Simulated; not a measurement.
This is a single-point calculation with the program on an ordered 4-atom cell of InGaBi₂ on the zincblende lattice (P-4m2); the level of theory is r2SCAN. Cell and atoms come from a relaxation with r2SCAN.

Input file:
```yaml
crystal:
  lattice:
    - [4.643552364, 0.0, 0.0]
    - [0.0, 4.643552364, 0.0]
    - [0.0, 0.0, 6.5464243985]
  atoms:
    - { symbol: Ga, position: [0.0, 0.0, 0.0] }
    - { symbol: Bi, position: [0.0, 0.5, 0.2336983547] }
    - { symbol: In, position: [0.5, 0.5, 0.5] }
    - { symbol: Bi, position: [0.5, 0.0, 0.7663016453] }
kpoints:
  mp_grid: { grid: [6, 6, 4] }
  band_path:
    path:
      - [0.0, 0.0, 0.0]
      - [0.0, 0.5, 0.0]
      - [0.5, 0.5, 0.0]
      - [0.0, 0.0, 0.5]
      - [0.0, 0.5, 0.5]
      - [0.5, 0.5, 0.5]
    npoints: 1
hamiltonian:
  xc: r2scan
scf:
  occupations: { method: fermi_dirac, width: 0.02 }
  n_extra_bands: 5
output:
  forces: true
  stress: true
  eigenvalues: true
```

The log, with set-up remarks and timings taken out:
```
Pseudopotential: Ga, paw, valence charge 13, recommended cutoff 500 eV (meta_gga)
Pseudopotential: Bi, paw, valence charge 15, recommended cutoff 500 eV (meta_gga)
Pseudopotential: In, paw, valence charge 13, recommended cutoff 500 eV (meta_gga)
Functional definition: r2SCAN
Crystal: 4 atoms, lattice volume = 141.158 Å³
Basis set: ecut = 500 eV, 3579 PW (Γ)
Bands: 33, of which v1, the nominal top of the filled ones, is band 28 counted from 1 (27 counted from 0)
Symmetry: 8 space group operations
Space group: P-4m2 (ITA 115)
k-points: 30 of 144 (time reversal used)
preconditioner: auto → Kerker (q_TF=auto, 2.339 Å⁻¹)  [metal: Δε(μ)=0.051 eV  σ=0.020 eV  ℏωp=23.4 eV]
SCF converged after 7 iterations
Free energy (F): -34224.354305 eV
Internal energy: -34224.353693 eV  (E = F + TS)
E sigma→0 (E₀):  -34224.353999 eV
Entropy (-TS):   -0.000612 eV (-0.153 meV/atom)
Fermi energy:    7.091254 eV
--- Per-component energies (eV) ---
  E_band       = -455.252540
  E_kinetic    = 960.094921
  E_local      = -7135.907504
  E_nonlocal   = 1912.645974
  E_hartree    = 2789.383517
  E_xc         = -541.758295
  E_vxc        = -475.229841
  E_paw        = -27565.485455
  E_vpaw       = -1328.022497
  E_vtau       = 32.407469
  E_ewald      = -4645.389843
  E_core_change = 2.063570
  E_smearing   = -0.000612
--- Stress (GPa, compression-positive) ---
       -0.009973       0.000000       0.000000
        0.000000      -0.009973       0.000000
        0.000000       0.000000      -0.005211
  P = ⅓ Tr σ = -0.0084 GPa (-0.084 kbar)
--- Band table (eV; the first three rows and the last of 30) ---
  k-point 0: bands = […, 0.7827, 4.7452, 4.7452, 5.4812, 7.1012, 7.1688, 7.1688, 8.4336, 8.4448, 10.1607, …]
  k-point 1: bands = […, 1.3375, 4.2767, 4.9564, 4.9564, 6.5922, 6.5922, 8.1050, 8.3475, 9.0493, 9.6382, …]
  k-point 2: bands = […, 2.5077, 2.8041, 5.3794, 5.3794, 5.8997, 5.8997, 8.4051, 8.6647, 9.3453, 9.6978, …]
  k-point 29: bands = […, 0.4077, 1.3570, 4.1086, 4.2296, 4.3713, 4.3713, 10.6863, 10.7824, 10.9313, 10.9313, …]
```

The rows of the band table are 0: (0, 0, 0) = Γ, 1: (0, 0, 1/4), 2: (0, 0, -1/2) = Z, 29: (-1/2, -1/2, -1/2) = A.

The file bands.tsv (bands near the Fermi energy, numbered from 0, rounded):
```tsv
# k_distance	band_23	band_24	band_25	band_26	band_27	band_28	band_29	band_30	band_31
# fermi_ev = 7.091254
# [0, 0, 0] at k_distance = 0.000000
# [0, 0.5, 0] at k_distance = 0.676549
# [0.5, 0.5, 0] at k_distance = 1.353099
# [0, 0, 0.5] at k_distance = 2.423490
# [0, 0.5, 0.5] at k_distance = 3.100039
# [0.5, 0.5, 0.5] at k_distance = 3.776589
# levels_relative_to = fermi_ev
0.000	-2.346	-2.346	-1.610	0.010	0.078	0.078	1.342	1.354	3.069
0.677	-5.187	-2.901	-2.650	-1.311	-0.860	1.339	2.169	4.378	4.542
1.353	-5.907	-2.368	-2.286	-2.286	-2.177	1.217	1.343	1.343	1.499
2.423	-4.287	-1.712	-1.712	-1.192	-1.192	1.314	1.573	2.254	2.607
3.100	-5.802	-1.274	-0.992	-0.983	-0.789	-0.217	0.214	3.839	4.025
3.777	-5.734	-2.983	-2.862	-2.720	-2.720	3.595	3.691	3.840	3.840
```
In order the rows are Γ, X, M, Z, R, A.

With r2SCAN the bands overlap by 0.29 eV (counted from 1, band 28 peaks at Γ and band 29 bottoms out at R): no gap. Edges are sought over the mesh and the listed points. The mean stress is close to zero (-0.01 GPa).

Note: simulated data, non-magnetic, for a generated structure that need not be the stable one.

Spin-orbit coupling is left out, which matters wherever the heavy atoms make up the band edges.

Where bands overlap, v1 and c1 are numbered by the electron count and aren't everywhere filled or empty.

Time and hardware: 4 timed runs behind this (inputs of 4 atoms) took 17 to 89 s of wall time each, on 2 threads (processor not recorded). For example: r2SCAN single point, 19 s; r2SCAN relaxation, 89 s. Each time covers all that its run computed. The program was a development build.
